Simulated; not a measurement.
**LuH$_{2}$ in the program, single run**

The input file (plane waves):

```yaml
crystal:
  lattice:
    - [0.0, 2.574864, 2.574864]
    - [2.574864, 0.0, 2.574864]
    - [2.574864, 2.574864, 0.0]
  atoms:
    - { symbol: Lu, position: [0.0, 0.0, 0.0] }
    - { symbol: H, position: [0.25, 0.25, 0.25] }
    - { symbol: H, position: [0.75, 0.75, 0.75] }
  symmetry: { tolerance: 0.0003 }
kpoints:
  mp_grid: { grid: [6, 6, 6], shift: [0.5, 0.5, 0.5] }
magnetization:
  spin_polarized: false
scf:
  occupations: { method: cold, width: 0.0498 }
  lower_state_search: full
hamiltonian:
  pseudopotentials: { kind: paw }
  xc: pbe
basis:
  ecutwfc: 420
output:
  forces: true
  stress: true
  eigenvalues: true
  write_density: true
  write_potential: true
  elf: true
  volumetric_format: npy
```

Run with:

```bash
dft run input.yaml --threads 1 --pin off --max-ram 2560MiB --backend cpu --events-out ev --progress --plain --runs-dir out
```

Origin of the cell: a known structure type with other elements, at an estimated volume, so it need not be a known compound.

Output (shortened):

```
SCF iter   1: F=—  HF=-14766.093451 eV  Δρ=8.21e-4  dr2=1.20e-4
SCF iter   2: F=—  HF=-14766.091713 eV  S|Δr|=    0.00e0  Δρ=5.13e-4  dr2=4.87e-5  defer=10
SCF iter   3: F=—  HF=-14766.091821 eV  S|Δr|=    0.00e0  Δρ=1.10e-4  dr2=2.43e-6  defer=10
SCF iter   4: F=—  HF=-14766.091823 eV  S|Δr|=    0.00e0  Δρ=8.78e-5  dr2=2.44e-6  defer=10
SCF iter   5: F=—  HF=-14766.091820 eV  S|Δr|=    0.00e0  Δρ=3.28e-5  dr2=2.92e-7  defer=10
SCF iter   6: F=-14766.091820 eV  HF=-14766.091820 eV  S|Δr|=    0.00e0  Δρ=6.78e-6  dr2=2.35e-8
WARN: this state was not checked for a lower one beside it: the run's test of it (scf.lower_state_search) did not read this close as a whole: no probe does on that ground (fill_not_monotonic)
SCF 1 converged in 6 iterations: F = -14766.091820 eV  dr2 = 2.35e-8
nothing was settled outside the run's symmetry: nothing can read such an SCF under this deck's method. The result stands under that symmetry, and whether a lower state lies outside it is not known beyond what `following` tells
SCF converged after 6 iterations
Free energy (F): -14766.091820 eV
Harris-Foulkes:  -14766.091820 eV  (|F-HF|=8.60e-9)
Internal energy: -14766.090846 eV  (E = F + TS)
E sigma→0 (E₀):  -14766.091496 eV
Entropy (-TS):   -0.000974 eV (-0.325 meV/atom)
Fermi energy:    12.564088 eV
--- Per-component energies (eV) ---
  E_band       = -35.700333
  E_kinetic    = 445.723342
  E_local      = -6958.250935  (includes V_loc(G=0)·N_el)
  E_nonlocal   = 577.497319
  E_hartree    = 2914.344983
  E_xc         = -236.965223
  E_vxc        = -282.627189  (∫ρ·V_xc dr)
  E_paw        = -7374.149062  (= ΣΔE_a)
  E_vpaw       = 353.261365  (= ΣTr[D̂ρ^β])
  E_aug_tail   = -0.002385  (compensation charges beyond the density's cutoff)
  E_ewald      = -4134.288884
  E_smearing   = -0.000974  (= −TS)
  Σ components = -14766.091820   (vs F -14766.091820, Δ=0.00e0)
--- Forces (eV/Å), atoms counted from 1 ---
  atom   1  Lu    -0.000000    -0.000000    -0.000000
  atom   2  H     -0.010263    -0.010263    -0.010263
  atom   3  H      0.010263     0.010263     0.010263
  max |Σ_I F_I| component: 3.47e-18 eV/Å
--- Stress (GPa, compression-positive) ---
       -6.057349       0.209903       0.209903
        0.209903      -6.057349       0.209903
        0.209903       0.209903      -6.057349
  P = ⅓ Tr σ = -6.0573 GPa (-60.573 kbar)
```

Caveats: no moments, though an odd count or open d shells may carry them; no spin-orbit coupling, though heavy elements are present; the k mesh is coarse if the cell is a metal; the k mesh keeps only part of the crystal's symmetry.

The run took 1.7 s of wall time on 1 CPU thread(s) of a shared host, from the program's own first density.
